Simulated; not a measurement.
## Energy ranking of CaRu2O4 structures

These are results of DFT PBE, scalar-relativistic, plane waves, PAW, not measurements. All cells share a 420 eV cutoff and Γ-centred k meshes spaced at most about 0.3 Å⁻¹ (about 0.25 or finer for metals, 2π included). Spin is collinear in cells that carry moments; the others ran without spin or lost their moments.

The zero of energy is the elements' standard structures at the same level (O₂ as a molecule); no fitted shifts are applied.

These are static total energies at zero pressure. Larger cells and other orderings weren't all tried, so the list isn't exhaustive. For metals, differences of a few meV/atom aren't resolved. Kohn–Sham gaps at this level usually fall short of measured ones. A magnetic state wasn't ruled out in cells without spin, among them P2/m. Another magnetic order may lie lower.

Invented guesses were relaxed alike, and ends that match in structure, energy and magnetic state were merged. ΔE counts from the first row. Coordination counts O atoms around Ca and Ru (those within 1.25 times the shortest such distance or 1.15 times the sum of covalent radii, 1.27 where that leaves under three; a plus sign parts nearer from farther groups). The ends were matched against large subsets of the Crystallography Open Database and the Materials Project, so a missing match doesn't prove that a structure is unreported.

| # | reached from | type and space group | atoms | Å³/atom | coordination | ΔE (meV/atom) | gap on mesh (eV) | moments | in databases |
| --- | --- | --- | --- | --- | --- | --- | --- | --- | --- |
| 1 | a relaxed cell, shaken at random and relaxed again | P2_1 (No. 4) | 14 | 12.5 | Ca 6, Ru 6 | 0 | 0.23 | none | no match |
| 2 | a cell proposed by chemical analogy | P2/m (No. 10) | 7 | 12.1 | Ca 6, Ru 6 | 69 | 0.00 | none | no match |
| 3 | a cell proposed by chemical analogy | spinel, Fd-3m (No. 227) | 14 | 12.8 | Ca 4, Ru 6 | 83 | 0.00 | parallel, 0.7 μB | no match |
| 4 | a cell proposed by chemical analogy | Cmcm (No. 63) | 14 | 11.2 | Ca 6+2, Ru 6 | 89 | 0.00 | parallel, 0.6 μB | no match |

The lowest: Space group P2_1 (No. 4), monoclinic, a = 4.953 Å, b = 6.366 Å, c = 5.708 Å, β = 102.7°. Ca has 6 O at 2.26–2.54 Å, 1 Ru at 2.90 Å, 1 Ru at 3.15 Å and 2 Ru at 3.36–3.37 Å; Ru on its first site is surrounded by 6 O at 2.02–2.13 Å, 1 Ru at 2.60 Å, 1 Ca at 2.90 Å, 5 Ru at 2.98–3.21 Å and 1 Ca at 3.15 Å; around Ru on its second site lie 6 O at 2.06–2.09 Å, 1 Ru at 2.60 Å, 5 Ru at 2.98–3.19 Å, 2 Ca at 3.36–3.37 Å and 2 O at 3.38–3.44 Å; O on its first site has 3 Ru at 2.08–2.10 Å and 2 Ca at 2.37–2.43 Å; O on its second site has 3 Ru at 2.09–2.13 Å, 1 Ca at 2.37 Å and 1 Ca at 2.54 Å; 2 more sites not described. Its energy over the elements is −1.391 eV/atom. Whether it is stable depends on the other phases of the system, which aren't compared here. An observed structure of this formula, if there is one, may be missing.

```yaml
crystal:
  lattice:
    - [4.95272, 0.00000, 0.00000]
    - [0.00000, 6.36576, 0.00000]
    - [-1.25623, 0.00000, 5.56850]
  atoms:
    - { symbol: Ca, position: [0.66617, 0.49496, 0.00160] }
    - { symbol: Ca, position: [0.33382, 0.99496, 0.99840] }
    - { symbol: Ru, position: [0.45955, 0.48938, 0.48601] }
    - { symbol: Ru, position: [0.54045, 0.98938, 0.51399] }
    - { symbol: Ru, position: [0.97200, 0.76080, 0.49842] }
    - { symbol: Ru, position: [0.02800, 0.26080, 0.50158] }
    - { symbol: O, position: [0.57061, 0.73921, 0.28712] }
    - { symbol: O, position: [0.62015, 0.24661, 0.30028] }
    - { symbol: O, position: [0.37985, 0.74661, 0.69972] }
    - { symbol: O, position: [0.42939, 0.23921, 0.71288] }
    - { symbol: O, position: [0.14276, 0.99712, 0.32794] }
    - { symbol: O, position: [0.06188, 0.52049, 0.28707] }
    - { symbol: O, position: [0.85724, 0.49712, 0.67206] }
    - { symbol: O, position: [0.93812, 0.02049, 0.71293] }
```

The second: Space group P2/m (No. 10), monoclinic, a = 4.603 Å, b = 3.216 Å, c = 5.737 Å, β = 90.5°. Ca is surrounded by 6 O at 2.38–2.39 Å and 2 Ru at 2.87 Å; Ru on its first site is surrounded by 6 O at 2.06–2.11 Å, 4 Ru at 2.81 Å and 2 Ca at 2.87 Å; around Ru on its second site lie 6 O at 2.08–2.10 Å; O on its first site has 3 Ru at 2.08–2.11 Å and 2 Ca at 2.38 Å; 1 more site not described. Counting O atoms around Ca and Ru, the first and the second both have Ca 6, Ru 6. Cells relaxed within their symmetry can be saddle points.

```
Ca Ru O
1.0
     4.60295    0.00000    0.00000
     0.00000    3.21628    0.00000
    -0.05413    0.00000    5.73659
Ca Ru O
1 2 4
Direct
  0.00000 0.00000 0.50000
  0.00000 0.00000 0.00000
  0.50000 0.50000 0.00000
  0.13072 0.50000 0.78798
  0.86928 0.50000 0.21202
  0.63392 0.00000 0.79202
  0.36608 0.00000 0.20798
```

Some structure types and database cells were kept out of the candidates from the start, so a known form may be missing.
